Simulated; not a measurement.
An input:

```yaml
crystal:
  lattice:
    - [-2.2867621618, 2.2867621618, 2.2867621618]
    - [2.2867621618, -2.2867621618, 2.2867621618]
    - [2.2867621618, 2.2867621618, -2.2867621618]
  atoms:
    - { symbol: Sr, position: [0.0, 0.0, 0.0] }
hamiltonian:
  xc: lda
  pseudopotentials:
    kind: paw
    paw:
      Sr: "pseudopotentials/Sr.paw"
basis:
  ecutwfc: 420
  fft_grid_basis: typed
kpoints:
  mp_grid: { grid: [11, 11, 11], shift: [0, 0, 0] }
magnetization:
  spin_polarized: false
scf:
  occupations: { method: fermi_dirac, width: 0.1 }
  lower_state_search: "off"
output:
  stress: true
```

Output

```
Warning: the record states the generating functional pbe (its physics header spells it `PBE`), which answers neither for hamiltonian.xc's functional nor for the lda family's — results may be inconsistent (PPs are generated against a specific XC)
Engine: dft, x86_64-unknown-linux-gnu
Pseudopotentials: kind: paw
Pseudopotential: Sr, paw, valence charge 10, recommended cutoff 420 eV (normal) 
Functional definition: SPW92
  exchange = slater_x
  correlation = pw_c
Crystal: 1 atoms, lattice volume = 47.832 Å³
Basis set: ecut = 420 eV, 959 PW (Γ)
Bands: 9, of which v1, the nominal top of the filled ones, is band 5 counted from 1 (4 counted from 0)
Symmetry: 48 space group operations
Space group: Im-3m (ITA 229), of the structure as read, at distance tolerance 3.6e-5 Å
k-points: 56 of 1331
Non-local potential: Sr, projectors of the file, l = 0: 3, l = 1: 2, l = 2: 2
PAW form: soft (Blöchl's): semilocal exchange-correlation on the pseudo side does not see the compensation charge
PAW frozen core: Sr, regenerated for the run's functional, and the local potential with it (the file was generated under x = pbe(κ = 0.804, μ = 0.2195149727645171), c = pbe(β = 0.06672455060314922))
PAW one-centre angular grid: Sr, 110 points (default); XC on 64 Gauss nodes
Initial density: superposition of atomic densities (neutral atoms: chi_scale 0, normalization atom), corrected by the library's trained network
Initial wavefunctions: pseudopotential atomic-orbital guess
Functional: x = slater, c = lda
SCF iter   1: F=—  HF=-3444.334703 eV  |F-HF|=—  |Δ(HF+E_count)|=         —  Δρ=3.43e-3  dr2=1.72e-3  ethr=1.77e-3  ⟨swp⟩=6.3  Hψ=4368  notcnv=0
SCF iter   2: F=—  HF=-3444.334915 eV  |F-HF|=—  |Δ(HF+E_count)|=   2.11e-4  Δρ=1.76e-3  dr2=5.28e-4  ethr=1.72e-5  ⟨swp⟩=2.2  Hψ=1169  notcnv=0
SCF iter   3: F=—  HF=-3444.335024 eV  |F-HF|=—  |Δ(HF+E_count)|=   1.09e-4  Δρ=2.03e-4  dr2=1.63e-5  ethr=5.28e-6  ⟨swp⟩=2.0  Hψ=592  notcnv=0
SCF iter   4: F=—  HF=-3444.335034 eV  |F-HF|=—  |Δ(HF+E_count)|=   9.77e-6  Δρ=6.65e-5  dr2=1.19e-6  ethr=1.63e-7  ⟨swp⟩=2.1  Hψ=609  notcnv=0
SCF iter   5: F=—  HF=-3444.335033 eV  |F-HF|=—  |Δ(HF+E_count)|=   3.05e-7  Δρ=2.53e-5  dr2=2.73e-7  ethr=1.19e-8  ⟨swp⟩=1.7  Hψ=694  notcnv=0
SCF iter   6: F=-3444.335033 eV  HF=-3444.335033 eV  |F-HF|=1.36e-10  |Δ(HF+E_count)|=   1.07e-7  Δρ=2.96e-6  dr2=2.18e-9  ethr=1.00e-9  ⟨swp⟩=4.9  Hψ=1686  notcnv=0
SCF 1 converged in 6 iterations: F = -3444.335033 eV  dr2 = 2.18e-9
SCF converged after 6 iterations
Free energy (F): -3444.335033 eV
Harris-Foulkes:  -3444.335033 eV  (|F-HF|=1.36e-10)
Internal energy: -3444.298798 eV  (E = F + TS)
E sigma→0 (E₀):  -3444.316916 eV
Entropy (-TS):   -0.036235 eV (-36.235 meV/atom)
Fermi energy:    5.825291 eV
--- Per-component energies (eV) ---
  E_band       = -125.889603
  E_kinetic    = 242.744626
  E_local      = -736.278162  (includes V_loc(G=0)·N_el)
  E_nonlocal   = 207.048597
  E_hartree    = 181.711230
  E_xc         = -169.729982
  E_vxc        = -159.392060  (∫ρ·V_xc dr)
  E_paw        = -2597.186727  (= ΣΔE_a)
  E_vpaw       = -43.434167  (= ΣTr[D̂ρ^β])
  E_aug_tail   = -0.000002  (compensation charges beyond the density's cutoff)
  E_ewald      = -572.902512
  E_core_change = 0.294135  (= ΣΔE_core)
  E_smearing   = -0.036235  (= −TS)
  E_closure    = -0.000000  (closes the sum)
  Σ components = -3444.335033   (vs F -3444.335033, Δ=0.00e0)
--- Stress (GPa, compression-positive) ---
        0.013914       0.000000      -0.000000
        0.000000       0.013914       0.000000
        0.000000      -0.000000       0.013914
  P = ⅓ Tr σ = 0.0139 GPa (0.139 kbar)
```

Run time: the run behind this took 0.39 s (wall time) on 2 threads (processor not recorded). The program was a development build.
